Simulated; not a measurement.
## Strain and the gap of LuScN2 (ordering on rocksalt)

LuScN2 as one 4-atom ordering (P4/mmm) on the rocksalt lattice, relaxed with r2SCAN in a plane-wave code. It is tetragonal, P4/mmm (No. 123); a = 3.273 Å, c = 4.619 Å in the conventional setting, 12.37 Å³ an atom. Around Sc lie 6 N at 2.31 Å; around N lie 2 Sc at 2.31 Å and 4 Lu at 2.31 Å; around Lu lie 6 N at 2.31 Å; around N lie 2 Lu at 2.31 Å and 4 Sc at 2.31 Å.

The axes x, y and z are those of this cell:
```yaml
crystal:
  lattice:
    - [3.27260, 0.00000, 0.00000]
    - [0.00000, 3.27260, 0.00000]
    - [0.00000, 0.00000, 4.61882]
  atoms:
    - { symbol: Sc, position: [0.00000, 0.00000, 0.00000] }
    - { symbol: N, position: [0.00000, 0.00000, 0.50000] }
    - { symbol: Lu, position: [0.50000, 0.50000, 0.50000] }
    - { symbol: N, position: [0.50000, 0.50000, 0.00000] }
```

Unstrained: HSE06 gives an indirect gap of 0.777 eV, from Γ to M; the least direct gap is 0.785 eV at Γ. Least and direct gap differ so little that the kind isn't settled. A second conduction valley, at Γ, lies only 8 meV higher, so their order isn't settled. Meshes: HSE06 6×6×4. Strains are changes of length per length. After each strain the atoms were relaxed again with r2SCAN within the symmetry that the strain leaves, so tilts or polar shifts that break it weren't tested; points keep the names that they have in the unstrained zone. Note: simulated data, non-magnetic, for a generated structure that need not be the stable one.

Changes of the least gap in eV (an overlap counts as a negative gap):
```csv
strain,volume change (%),space group,HSE06
uniaxial +1.49 % along x,+1.5,Pmmm,+0.010
uniaxial -1.33 % along z,-1.3,P4/mmm,-0.072
```

Uniaxial +1.49 % along x, other directions held. HSE06: the gap goes from 0.777 to 0.787 eV (+0.010 eV); the edges move from Γ → M to Γ; least and direct gap lie within 0.04 eV, so its kind isn't settled; with HSE06 the top three valence levels at Γ, grouped 2+1 from the top over 20 meV, become 1+1+1 over 74 meV.

Uniaxial -1.33 % along z, other directions held. HSE06: the gap goes from 0.777 to 0.705 eV (-0.072 eV); the edges move from Γ → M to Γ; least and direct gap lie within 0.04 eV, so its kind isn't settled; with HSE06 the top three valence levels at Γ, grouped 2+1 from the top over 20 meV, become 1+2 over 37 meV.

The runs are scalar-relativistic, without spin-orbit coupling.

The meshes of the hybrids are coarse, so their gaps aren't converged to the digits shown.

The splittings at Γ are without spin-orbit coupling, which regroups them where it is of like size or larger.

Timing: 6 timed runs behind this (inputs of 4 atoms) took 3.6 s to 1.7 min of wall time each (median 34 s), on 2 to 4 threads (processor not recorded). For example: r2SCAN relaxation, 18 s on 2 threads; HSE06 single point (3 runs), 49 s to 1.7 min each on 2 to 4 threads. Launch command of the longest: `dft run input.yaml --threads 2 --pin off --max-ram 2211MiB --backend cpu --events-out ev --progress --plain --runs-dir out`. This isn't a like-for-like benchmark. The program was a development build.
